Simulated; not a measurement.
The calculation used an electronic-structure code, DFT PBE, scalar-relativistic, plane waves, PAW. All cells share a 420 eV cutoff and Γ-centred k meshes spaced at most about 0.3 Å⁻¹ (about 0.25 or finer for metals, 2π included). Spin is collinear.

All energies are static (0 K, no zero-point motion).

Two forms of TiGe₂Se₃ were relaxed alike.

A. (parallel moments up to 2.3 μB)

```
Ti Ge Se
1.0
     6.97818    0.00000    0.00000
    -3.48909    6.04328    0.00000
     0.00000    0.00000    3.54964
Ti Ge Se
1 2 3
Direct
  0.00000 0.00000 0.00000
  0.33333 0.66667 0.00000
  0.66667 0.33333 0.00000
  0.50000 0.00000 0.50000
  0.50000 0.50000 0.50000
  0.00000 0.50000 0.50000
```

B. (parallel moments up to 0.6 μB)

```
Ti Ge Se
1.0
     4.93980    0.00000    0.00000
    -2.46990    4.27799    0.00000
     0.00000    0.00000    5.57429
Ti Ge Se
1 2 3
Cartesian
  0.0000 0.0000 2.7871
  0.0000 2.8520 0.8303
  2.4699 1.4260 4.7440
  0.0000 2.8520 3.3954
  2.4699 1.4260 2.1789
  0.0000 0.0000 0.0000
```

Question: Which form is favoured at zero pressure, and by what margin per atom?

Answer: B is lower, by 0.61 eV/atom. A has space group P6/mmm (No. 191), 24.9 Å³/atom and no gap on its mesh; B has Ti and Ge ordered on caesium chloride sites, space group P-3m1 (No. 164), 19.6 Å³/atom and no gap. The shortest distance is 2.68 Å (Ge–Se) in A and 2.57 Å (Ge–Se) in B. The denser one is the lower, and pressure would at first widen the difference. In A, around Ti lie 2 Ti at 3.55 Å, 12 Se at 3.91 Å and 6 Ge at 4.03 Å; Ge has 6 Se at 2.68 Å, 2 Ge at 3.55 Å, 3 Ge at 4.03 Å and 3 Ti at 4.03 Å; Se is surrounded by 4 Ge at 2.68 Å, 6 Se at 3.49–3.55 Å and 4 Ti at 3.91 Å. In B, around Ti lie 8 Se at 2.79–2.92 Å and 6 Ge at 3.46 Å; around Ge lie 1 Se at 2.57 Å, 7 Se at 2.97–3.15 Å, 3 Ge at 3.30 Å and 3 Ti at 3.46 Å; Se on a site of symmetry 3m is surrounded by 1 Ge at 2.57 Å, 3 Ti at 2.92 Å, 4 Ge at 3.01–3.15 Å, 3 Se at 3.10 Å and 3 Se at 3.59 Å; 1 more site not described. Both come from invented guesses. The lowest form computed isn't among them: it has space group P6/mmm (No. 191), 20.1 Å³/atom and lies 44 meV/atom below the best shown.

The magnetic state reached may not be the lowest. Cells relaxed within their symmetry can be saddle points. Some structure types and database cells were kept out of the candidates from the start, so a known form may be missing.
